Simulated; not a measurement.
All numbers below come from DFT PBE, scalar-relativistic, plane waves, PAW. All cells share a 420 eV cutoff and Γ-centred k meshes spaced at most about 0.3 Å⁻¹ (about 0.25 or finer for metals, 2π included). No spin polarisation.

All energies are static (0 K, no zero-point motion).

Two relaxed structures of MgPbBr₃:

A.

```
CELL_PARAMETERS angstrom
6.51002 0.00000 0.00000
-3.25501 5.63785 0.00000
0.00000 0.00000 5.66221
ATOMIC_POSITIONS crystal
Mg 0.00000 0.00000 0.00000
Pb 0.00000 0.00000 0.50000
Br 0.50000 0.00000 0.50000
Br 0.00000 0.50000 0.50000
Br 0.50000 0.50000 0.50000
```

B.

```
CELL_PARAMETERS angstrom
6.35043 0.00000 0.00000
-3.17521 5.49963 0.00000
0.00000 0.00000 5.67130
ATOMIC_POSITIONS crystal
Mg 0.00000 0.00000 0.00000
Pb 0.00000 0.00000 0.50000
Br 0.50000 0.00000 0.00000
Br 0.00000 0.50000 0.00000
Br 0.50000 0.50000 0.00000
```

Problem. Which arrangement of the elements on these sites is preferred, and by what margin?

Solution. A is lower, by 85 meV/atom. The two share one framework of sites and differ in which element sits where. A has space group P6/mmm (No. 191), 41.6 Å³/atom and no gap on its mesh; B has space group P6/mmm (No. 191), 39.6 Å³/atom and no gap. Counting Br atoms around Mg and Pb (those within 1.25 times the shortest such distance or 1.15 times the sum of covalent radii; the shortest distance is added where it is long for a bond), A has Mg 12 from 4.3 Å, Pb 6 from 3.3 Å and B has Mg 6 from 3.2 Å, Pb 12 from 4.3 Å. The lower one is the more open, so pressure narrows the difference. In A, Mg has 2 Pb at 2.83 Å; Pb is surrounded by 2 Mg at 2.83 Å and 6 Br at 3.26 Å; around Br lie 2 Pb at 3.26 Å and 4 Br at 3.26 Å. In B, Mg has 2 Pb at 2.84 Å and 6 Br at 3.18 Å; Pb is surrounded by 2 Mg at 2.84 Å; around Br lie 4 Br at 3.18 Å and 2 Mg at 3.18 Å. Both come from invented guesses. The lowest form computed isn't among them: it has the cubic perovskite type, space group Pm-3m (No. 221), 29.4 Å³/atom and lies 0.74 eV/atom below the best shown.

These runs have no spin–orbit coupling, which can matter for Pb. In P6/mmm at 41.6 Å³/atom, P6/mmm at 39.6 Å³/atom an odd number of electrons in the primitive cell allows no gap without spin; a larger cell or a magnetic state could open one.
